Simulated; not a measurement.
Level of theory: DFT PBE, scalar-relativistic, plane waves, PAW. Settings: cutoff 420 eV, Γ-centred meshes spaced at most about 0.3 Å⁻¹ (2π included), Gaussian smearing. No spin polarisation in the final relaxations.

These are static total energies at zero pressure. All come from trial cells, and lower structures may exist.

Problem. Order these relaxed structures of AlIn3N4 by energy, lowest first, with the energy over the lowest of them.
A.

Space group P-4m2 (No. 115). a = 3.443 Å, b = 3.443 Å, c = 9.806 Å, α = 90.00°, β = 90.00°, γ = 90.00°
```csv
atom,site,symmetry,x,y,z
Al,1c,-4m2,0.5000,0.5000,0.5000
In,2e,2mm.,0.0000,0.0000,0.7315
In,1b,-4m2,0.5000,0.5000,0.0000
N,2g,2mm.,0.5000,0.0000,0.1342
N,2g,2mm.,0.0000,0.5000,0.4045
```

B.

Space group P-43m (No. 215). a = 4.878 Å, b = 4.878 Å, c = 4.878 Å, α = 90.00°, β = 90.00°, γ = 90.00°
| atom | site | symmetry | x | y | z |
| --- | --- | --- | --- | --- | --- |
| Al | 1a | -43m | 0.0000 | 0.0000 | 0.0000 |
| In | 3c | -42.m | 0.0000 | 0.5000 | 0.5000 |
| N | 4e | .3m | 0.2289 | 0.2289 | 0.7711 |

C.

Space group Cmmm (No. 65). a = 6.464 Å, b = 9.150 Å, c = 3.234 Å, α = 90.00°, β = 90.00°, γ = 90.00°
```json
{"atom": "Al", "site": "2a", "symmetry": "mmm", "x": "0.0000", "y": "0.0000", "z": "0.0000"}
{"atom": "In", "site": "2b", "symmetry": "mmm", "x": "0.5000", "y": "0.0000", "z": "0.0000"}
{"atom": "In", "site": "4f", "symmetry": "..2/m", "x": "0.2500", "y": "0.7500", "z": "0.5000"}
{"atom": "N", "site": "4i", "symmetry": "m2m", "x": "0.5000", "y": "0.7296", "z": "0.0000"}
{"atom": "N", "site": "4h", "symmetry": "2mm", "x": "0.7656", "y": "0.0000", "z": "0.5000"}
```

D.

Space group Pm-3m (No. 221). a = 4.588 Å, b = 4.588 Å, c = 4.588 Å, α = 90.00°, β = 90.00°, γ = 90.00°
```csv
atom,site,symmetry,x,y,z
Al,1a,m-3m,0.0000,0.0000,0.0000
In,3c,4/mm.m,0.0000,0.5000,0.5000
N,3d,4/mm.m,0.5000,0.0000,0.0000
N,1b,m-3m,0.5000,0.5000,0.5000
```

Solution. B (0 meV/atom), A (12 meV/atom), C (287 meV/atom), D (344 meV/atom). Forms: B Al and In ordered on zinc blende sites, P-43m; A Al and In ordered on zinc blende sites, P-4m2; C Al and In ordered on rock salt sites, Cmmm; D Al and In ordered on rock salt sites, Pm-3m. Counting N atoms around Al and In (those within 1.25 times the shortest such distance or 1.15 times the sum of covalent radii; the shortest distance is added where it is long for a bond): B has Al 4, In 4; A has Al 4, In 4; C has Al 6, In 6; D has Al 6 from 2.3 Å, In 6.

Cells relaxed within their symmetry can be saddle points. Some types were kept out of the candidates beforehand, so the set may lack a known form.

Time and hardware: 4 of the runs behind this (PBE cell relaxation; inputs of 8 atoms) took 13 s to 1.7 min of wall time each, on one thread of AMD EPYC 9R45 (Zen 5). Launch command: `dft run input.yaml --threads 1 --pin off --max-ram 2560MiB --backend cpu --events-out ev --progress --plain --runs-dir out`. The hosts were shared with other jobs. The program was a development build.
